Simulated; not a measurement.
## How far is this KBr from the hull?

The calculation used DFT PBE, scalar-relativistic, plane waves, PAW. All cells share a 420 eV cutoff and Γ-centred k meshes spaced at most about 0.3 Å⁻¹ (2π included). No spin polarisation.

Formation energies are uncorrected and refer to the elements' standard structures at the same level. The references include crystalline Br.

These are static total energies at zero pressure. The reference form of Br is held partly by dispersion forces, which this level lacks.

The competitors are the elements and 1 reference phase of this chemical system (from databases or known types: KBr), relaxed at the same level; other known phases may be missing.

The candidate was reached from: MnIr type (P4/mmm), changed on relaxing.

```
CELL_PARAMETERS angstrom
4.03875 0.00000 0.00000
0.00000 4.03875 0.00000
0.00000 0.00000 4.03875
ATOMIC_POSITIONS crystal
K 0.50000 0.50000 0.50000
Br 0.00000 0.00000 0.00000
```

Question: Where does it stand against these competitors?

Answer: Not the lowest form: another structure of the same formula lies lower. Its formation energy is -1.696 eV/atom. The lowest competing phase at this composition is this:

```csv
phase,space group,source,share of atoms,ΔE_f (eV/atom)
KBr,Fm-3m (No. 225),COD,1.0000,-1.769
```

The candidate lies 73 meV/atom above this phase. The same end was reached from a Materials Project cell. It is metastable at best. Checks: no imaginary mode on a 2×2×2 q mesh. It has the caesium chloride type.
